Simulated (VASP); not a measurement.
Runs of VASP 6.6.1 on CaF2. Symmetry: P6/mmm, No. 191, hexagonal system. Conventional cell: a = 3.873 Å, b = 3.873 Å, c = 2.947 Å, α = 90.00°, β = 90.00°, γ = 120.00°. Ca (site symmetry 6/mmm) has 12 F at 2.68 Å and 2 Ca at 2.95 Å as nearest neighbours. F (site symmetry -6m2) has 3 F at 2.24 Å as nearest neighbours. The cell was built by a generator and needn't be a form met in nature.

| task | cell | k mesh | cutoff (eV) | smearing | gap on the mesh (eV) | pressure (GPa) | relaxed volume (Å³/atom) |
| --- | --- | --- | --- | --- | --- | --- | --- |
| single point | species swapped into the YHg2 type (P6/mmm, No. 191) | 9 × 9 × 8 | 520 | gaussian 0.02 eV | 3.14 | 0.0 | - |
| relaxation of cell and atoms | relaxed from: species swapped into the YHg2 type (P6/mmm, No. 191) | 9 × 9 × 8 | 600 | gaussian 0.02 eV | 3.15 | 0.0 | 12.74 |
| single point | as given | 9 × 9 × 8 | 520 | gaussian 0.02 eV | 3.14 | 0.0 | - |
| relaxation of cell and atoms | relaxed from: species swapped into the YHg2 type (P6/mmm, No. 191) | 6 × 6 × 6 | 600 | gaussian 0.1 eV | 3.15 | 0.1 | (a) |
| single point | species swapped into the YHg2 type (P6/mmm, No. 191) | 6 × 6 × 6 | 520 | gaussian 0.1 eV | 3.15 | 0.0 | - |

Alike in all rows: level PBE; potentials or basis VASP PAW PBE potentials, release 64 (Ca_sv, F); no spin polarisation.

Fill in the values left out.

(a) 12.71.

Caveats: an odd mesh through Γ misses points on the zone boundary, where band edges often lie (some runs).

Wall-clock times with 3 atoms in the input: PBE single point (3 runs), 20 to 41 s each; PBE cell relaxation (2 runs), 49 to 59 s each. They ran on one MPI rank of Intel Xeon Platinum 8488C (Sapphire Rapids). Launch command: `mpirun -np 1 vasp_std > vasp.out`. Each time covers all that its run computed. The hosts were shared with other jobs.
